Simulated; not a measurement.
K2Se in the antifluorite structure (r2SCAN geometry), in the program:

```cif
data_structure
_symmetry_space_group_name_H-M 'P 1'
_symmetry_Int_Tables_number 1
_cell_length_a 5.4313
_cell_length_b 5.4313
_cell_length_c 5.4313
_cell_angle_alpha 60.000
_cell_angle_beta 60.000
_cell_angle_gamma 60.000
_cell_volume 113.29
loop_
_atom_site_label
_atom_site_type_symbol
_atom_site_fract_x
_atom_site_fract_y
_atom_site_fract_z
_atom_site_occupancy
Se1 Se 0.00000 0.00000 0.00000 1
K1 K 0.25000 0.25000 0.25000 1
K2 K 0.75000 0.75000 0.75000 1
```

G0W0@r2SCAN with 621 empty bands, a screening cutoff of 180 eV and a 4×4×4 mesh (PAW, contour deformation) gives 3.931 eV over the mesh points, from an r2SCAN gap of 2.544 eV; it sums over 638 bands with 609 plane waves in the screening and a wave cutoff of 500 eV. The G0W0 figures hold for the stated bands, cutoff and mesh and aren't extrapolated. Calculated for a static, non-magnetic cell.

(1) Estimate the gap with empty bands 257, screening cutoff 100 eV.

(2) Estimate the gap with empty bands 1205, screening cutoff 260 eV.

(3) Estimate the gap with starting point HSE06, with them a wave cutoff of 420 eV.

## Answers

(1) 3.820 eV (-0.111 eV), from a Kohn-Sham gap of 2.544 eV.

(2) 3.964 eV (+0.033 eV), from a Kohn-Sham gap of 2.544 eV.

(3) 4.235 eV (+0.304 eV), from a Kohn-Sham gap of 3.008 eV.

The runs are scalar-relativistic, without spin-orbit coupling.

Run times: 4 timed runs behind this (inputs of 3 atoms) needed 15 to 43 s of wall time each, on one NVIDIA H100 GPU, with 2 threads of AMD EPYC 7R13 (Zen 3). The hosts were shared with other jobs. The program was a development build.
